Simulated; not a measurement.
The calculation used an electronic-structure code, DFT PBE, scalar-relativistic, plane waves, PAW. Settings: cutoff 420 eV, Γ-centred meshes spaced at most about 0.3 Å⁻¹, and about 0.25 Å⁻¹ or finer for metals (2π included), Gaussian smearing. No spin polarisation.

These are static total energies at zero pressure.

Compare these two cells of Bi₂TeO₃, each relaxed at this level.

A.

```yaml
crystal:
  lattice:
    - [3.56679, 0.00000, 0.00000]
    - [-1.78339, 3.08893, 0.00000]
    - [0.00000, 0.00000, 13.25797]
  atoms:
    - { symbol: Bi, position: [0.33333, 0.66667, 0.62355] }
    - { symbol: Bi, position: [0.66667, 0.33333, 0.37644] }
    - { symbol: Te, position: [0.00000, 0.00000, 0.00000] }
    - { symbol: O, position: [0.00000, 0.00000, 0.50000] }
    - { symbol: O, position: [0.33333, 0.66667, 0.30401] }
    - { symbol: O, position: [0.66667, 0.33333, 0.69600] }
```

B.

```yaml
crystal:
  lattice:
    - [6.27984, 0.00000, 0.00000]
    - [-3.13992, 5.43850, 0.00000]
    - [0.00000, 0.00000, 3.22815]
  atoms:
    - { symbol: Bi, position: [0.33333, 0.66667, 0.00000] }
    - { symbol: Bi, position: [0.66667, 0.33333, 0.00000] }
    - { symbol: Te, position: [0.00000, 0.00000, 0.00000] }
    - { symbol: O, position: [0.50000, 0.00000, 0.50000] }
    - { symbol: O, position: [0.50000, 0.50000, 0.50000] }
    - { symbol: O, position: [0.00000, 0.50000, 0.50000] }
```

Question: Which form is favoured at zero pressure, and by what margin per atom?

Answer: A is lower, by 80 meV/atom. A has space group P-3m1 (No. 164), 24.3 Å³/atom and no gap on its mesh; B has space group P6/mmm (No. 191), 18.4 Å³/atom and no gap. Counting O or Te atoms around Bi (for each partner element, those within 1.25 times its shortest distance or 1.15 times the sum of covalent radii, where it is the nearest in units of that sum or under 1.3; a plus sign parts groups by distance over the sum of covalent radii), A has Bi 3+3 and B has Bi 9. In A, around Bi lie 3 O at 2.27 Å and 3 O at 2.63 Å; around Te lie 6 Te at 3.57 Å; O on a site of symmetry -3m is surrounded by 6 Bi at 2.63 Å; 1 more site not described. In B, around Bi lie 6 O at 2.43 Å, 2 Bi at 3.23 Å, 3 Bi at 3.63 Å and 3 Te at 3.63 Å; around Te lie 2 Te at 3.23 Å, 12 O at 3.53 Å and 6 Bi at 3.63 Å; O has 4 Bi at 2.43 Å, 6 O at 3.14–3.23 Å and 4 Te at 3.53 Å. Both come from invented guesses.

No dispersion correction is applied, so the spacing and binding between layers, chains or molecules are poorly described (P-3m1), and this can change margins and order among such cells. Spin–orbit coupling, which can matter for Bi and Te, is left out. Cells relaxed within their symmetry can be saddle points.
